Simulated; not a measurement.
input.yaml

```yaml
crystal:
  lattice:
    - [8.4248795972, 0.0, 0.0]
    - [0.0, 8.4248795972, 0.0]
    - [0.0, 0.0, 8.4248795972]
  atoms:
    - { symbol: K, position: [0.0, 1.0, 0.0] }
    - { symbol: K, position: [0.5, 0.5, 0.5] }
    - { symbol: K, position: [0.25, 0.0, 0.5] }
    - { symbol: K, position: [0.75, 0.0, 0.5] }
    - { symbol: K, position: [0.5, 0.25, 1.0] }
    - { symbol: K, position: [0.5, 0.75, 0.0] }
    - { symbol: K, position: [1.0, 0.5, 0.25] }
    - { symbol: K, position: [1.0, 0.5, 0.75] }
hamiltonian:
  xc: pbe
  pseudopotentials:
    kind: paw
    paw:
      K: "pseudopotentials/K.paw"
basis:
  ecutwfc: 420
  fft_grid_basis: typed
kpoints:
  mp_grid: { grid: [4, 4, 4], shift: [0, 0, 0] }
magnetization:
  spin_polarized: false
scf:
  occupations: { method: fermi_dirac, width: 0.1 }
```

and its output:

```
Engine: dft, x86_64-unknown-linux-gnu
Pseudopotentials: kind: paw
Pseudopotential: K, paw, valence charge 9, recommended cutoff 420 eV (normal) 
Functional definition: PBE
  parameter kappa = 0.804
  parameter beta = 0.06672455060314922
  exchange = pbe_x(kappa = kappa, mu = beta*pi^2/3)
  correlation = pbe_c(beta = beta)
Crystal: 8 atoms, lattice volume = 597.986 Å³
Basis set: ecut = 420 eV, 11753 PW (Γ)
Bands: 44, of which v1, the nominal top of the filled ones, is band 36 counted from 1 (35 counted from 0)
Symmetry: 48 space group operations
Space group: Pm-3n (ITA 223), of the structure as read, at distance tolerance 8.4e-5 Å
k-points: 10 of 64
Non-local potential: K, projectors of the file, l = 0: 3, l = 1: 2, l = 2: 2
PAW form: soft (Blöchl's): semilocal exchange-correlation on the pseudo side does not see the compensation charge
PAW one-centre angular grid: K, 110 points (default); XC on 64 Gauss nodes
Initial density: superposition of atomic densities (neutral atoms: chi_scale 0, normalization atom), corrected by the library's trained network
Initial wavefunctions: pseudopotential atomic-orbital guess
Functional: x = pbe(κ = 0.804, μ = 0.2195149727645171), c = pbe(β = 0.06672455060314922)
SCF iter   1: F=—  HF=-12302.290134 eV  |F-HF|=—  |Δ(HF+E_count)|=         —  Δρ=3.12e-4  dr2=5.79e-4  ethr=1.77e-3  ⟨swp⟩=13.1  Hψ=2291  notcnv=0  defer=1
SCF iter   2: F=—  HF=-12302.292100 eV  |F-HF|=—  |Δ(HF+E_count)|=   1.97e-3  Δρ=1.78e-4  dr2=2.44e-4  ethr=8.05e-7  ⟨swp⟩=3.1  Hψ=958  notcnv=0
SCF iter   3: F=—  HF=-12302.292629 eV  |F-HF|=—  |Δ(HF+E_count)|=   5.29e-4  Δρ=4.60e-5  dr2=3.02e-5  ethr=3.39e-7  ⟨swp⟩=2.0  Hψ=746  notcnv=0
SCF iter   4: F=—  HF=-12302.292466 eV  |F-HF|=—  |Δ(HF+E_count)|=   1.63e-4  Δρ=1.45e-5  dr2=4.16e-6  ethr=4.20e-8  ⟨swp⟩=2.0  Hψ=498  notcnv=0
SCF iter   5: F=—  HF=-12302.292467 eV  |F-HF|=—  |Δ(HF+E_count)|=   9.77e-7  Δρ=4.72e-6  dr2=3.61e-7  ethr=5.78e-9  ⟨swp⟩=2.1  Hψ=533  notcnv=0
SCF iter   6: F=-12302.292467 eV  HF=-12302.292467 eV  |F-HF|=1.24e-9  |Δ(HF+E_count)|=   1.99e-7  Δρ=1.72e-6  dr2=5.16e-8  ethr=1.39e-10  ⟨swp⟩=3.0  Hψ=889  notcnv=0
SCF 1 converged in 6 iterations: F = -12302.292467 eV  dr2 = 5.16e-8
SCF converged after 6 iterations
Free energy (F): -12302.292467 eV
Harris-Foulkes:  -12302.292467 eV  (|F-HF|=1.24e-9)
Internal energy: -12302.112166 eV  (E = F + TS)
E sigma→0 (E₀):  -12302.202317 eV
Entropy (-TS):   -0.180301 eV (-22.538 meV/atom)
Fermi energy:    1.714228 eV
--- Per-component energies (eV) ---
  E_band       = -1148.758804
  E_kinetic    = 2017.553434
  E_local      = -6079.039907  (includes V_loc(G=0)·N_el)
  E_nonlocal   = 103.497184
  E_hartree    = 2172.325508
  E_xc         = -1070.016173
  E_vxc        = -1304.254632  (∫ρ·V_xc dr)
  E_paw        = -6254.778201  (= ΣΔE_a)
  E_vpaw       = -231.165908  (= ΣTr[D̂ρ^β])
  E_aug_tail   = -0.000026  (compensation charges beyond the density's cutoff)
  E_ewald      = -3191.653985
  E_smearing   = -0.180301  (= −TS)
  E_closure    = 0.000000  (closes the sum)
  Σ components = -12302.292467   (vs F -12302.292467, Δ=0.00e0)
```

Cost: the run behind this (8 atoms in its input) took 11 s (wall time) on 2 threads (processor not recorded). The program was a development build.
